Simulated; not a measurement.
input.yaml

```yaml
crystal:
  lattice:
    - [0.0, 2.7309668619, 2.7309668619]
    - [2.7309668619, 0.0, 2.7309668619]
    - [2.7309668619, 2.7309668619, 0.0]
  atoms:
    - { symbol: Ti, position: [0.125, 0.125, 0.125] }
    - { symbol: Ti, position: [0.875, 0.875, 0.875] }
hamiltonian:
  xc: pbe
  pseudopotentials:
    kind: paw
    paw:
      Ti: "pseudopotentials/Ti.paw"
basis:
  ecutwfc: 420
  fft_grid_basis: typed
kpoints:
  mp_grid: { grid: [16, 16, 16], shift: [0, 0, 0] }
magnetization:
  spin_polarized: false
scf:
  occupations: { method: fermi_dirac, width: 0.1 }
output:
  stress: true
```

Terminal output

```
Engine: dft, x86_64-unknown-linux-gnu
Pseudopotentials: kind: paw
Pseudopotential: Ti, paw, valence charge 12, recommended cutoff 420 eV (normal) 
Functional definition: PBE
  parameter kappa = 0.804
  parameter beta = 0.06672455060314922
  exchange = pbe_x(kappa = kappa, mu = beta*pi^2/3)
  correlation = pbe_c(beta = beta)
Crystal: 2 atoms, lattice volume = 40.736 Å³
Basis set: ecut = 420 eV, 821 PW (Γ)
Bands: 16, of which v1, the nominal top of the filled ones, is band 12 counted from 1 (11 counted from 0)
Symmetry: 48 space group operations
Space group: Fd-3m (ITA 227), of the structure as read, at distance tolerance 3.4e-5 Å
k-points: 145 of 4096
Non-local potential: Ti, projectors of the file, l = 0: 3, l = 1: 2, l = 2: 3, l = 3: 1
PAW form: soft (Blöchl's): semilocal exchange-correlation on the pseudo side does not see the compensation charge
PAW one-centre angular grid: Ti, 590 points (default); XC on 64 Gauss nodes
Initial density: superposition of atomic densities (neutral atoms: chi_scale 0, normalization atom), corrected by the library's trained network
Initial wavefunctions: pseudopotential atomic-orbital guess
Functional: x = pbe(κ = 0.804, μ = 0.2195149727645171), c = pbe(β = 0.06672455060314922)
SCF iter   1: F=—  HF=-4994.654111 eV  |F-HF|=—  |Δ(HF+E_count)|=         —  Δρ=9.75e-3  dr2=1.73e-2  ethr=1.77e-3  ⟨swp⟩=4.1  Hψ=9455  notcnv=0
SCF iter   2: F=—  HF=-4994.654770 eV  |F-HF|=—  |Δ(HF+E_count)|=   6.59e-4  Δρ=5.39e-3  dr2=5.35e-3  ethr=7.22e-5  ⟨swp⟩=1.0  Hψ=3480  notcnv=0
SCF iter   3: F=—  HF=-4994.655793 eV  |F-HF|=—  |Δ(HF+E_count)|=   1.02e-3  Δρ=7.63e-4  dr2=1.79e-4  ethr=2.23e-5  ⟨swp⟩=2.0  Hψ=2885  notcnv=0
SCF iter   4: F=—  HF=-4994.655817 eV  |F-HF|=—  |Δ(HF+E_count)|=   2.48e-5  Δρ=1.13e-4  dr2=6.63e-6  ethr=7.46e-7  ⟨swp⟩=2.6  Hψ=3615  notcnv=0
SCF iter   5: F=—  HF=-4994.655823 eV  |F-HF|=—  |Δ(HF+E_count)|=   6.01e-6  Δρ=3.63e-5  dr2=9.03e-7  ethr=2.76e-8  ⟨swp⟩=1.0  Hψ=2320  notcnv=0
SCF iter   6: F=-4994.655823 eV  HF=-4994.655823 eV  |F-HF|=9.56e-9  |Δ(HF+E_count)|=   4.32e-8  Δρ=7.78e-6  dr2=1.53e-8  ethr=4.17e-10  ⟨swp⟩=2.7  Hψ=7890  notcnv=0
SCF 1 converged in 6 iterations: F = -4994.655823 eV  dr2 = 1.53e-8
SCF converged after 6 iterations
Free energy (F): -4994.655823 eV
Harris-Foulkes:  -4994.655823 eV  (|F-HF|=9.56e-9)
Internal energy: -4994.468309 eV  (E = F + TS)
E sigma→0 (E₀):  -4994.562066 eV
Entropy (-TS):   -0.187514 eV (-93.757 meV/atom)
Fermi energy:    10.721708 eV
--- Per-component energies (eV) ---
  E_band       = -370.300256
  E_kinetic    = 553.601252
  E_local      = -2112.334630  (includes V_loc(G=0)·N_el)
  E_nonlocal   = 26.197446
  E_hartree    = 878.203542
  E_xc         = -193.933086
  E_vxc        = -242.623084  (∫ρ·V_xc dr)
  E_paw        = -2101.178366  (= ΣΔE_a)
  E_vpaw       = -351.546837  (= ΣTr[D̂ρ^β])
  E_aug_tail   = 0.000240  (compensation charges beyond the density's cutoff)
  E_ewald      = -2045.024709
  E_smearing   = -0.187514  (= −TS)
  E_closure    = 0.000000  (closes the sum)
  Σ components = -4994.655823   (vs F -4994.655823, Δ=0.00e0)
--- Stress (GPa, compression-positive) ---
        4.792978      -0.000000       0.000000
        0.000000       4.792978       0.000000
       -0.000000       0.000000       4.792978
  P = ⅓ Tr σ = 4.7930 GPa (47.930 kbar)
```

Run time: the PBE equation of state behind this (2 atoms in its input) took 6.5 s of wall time on one thread (processor not recorded). The program was a development build.
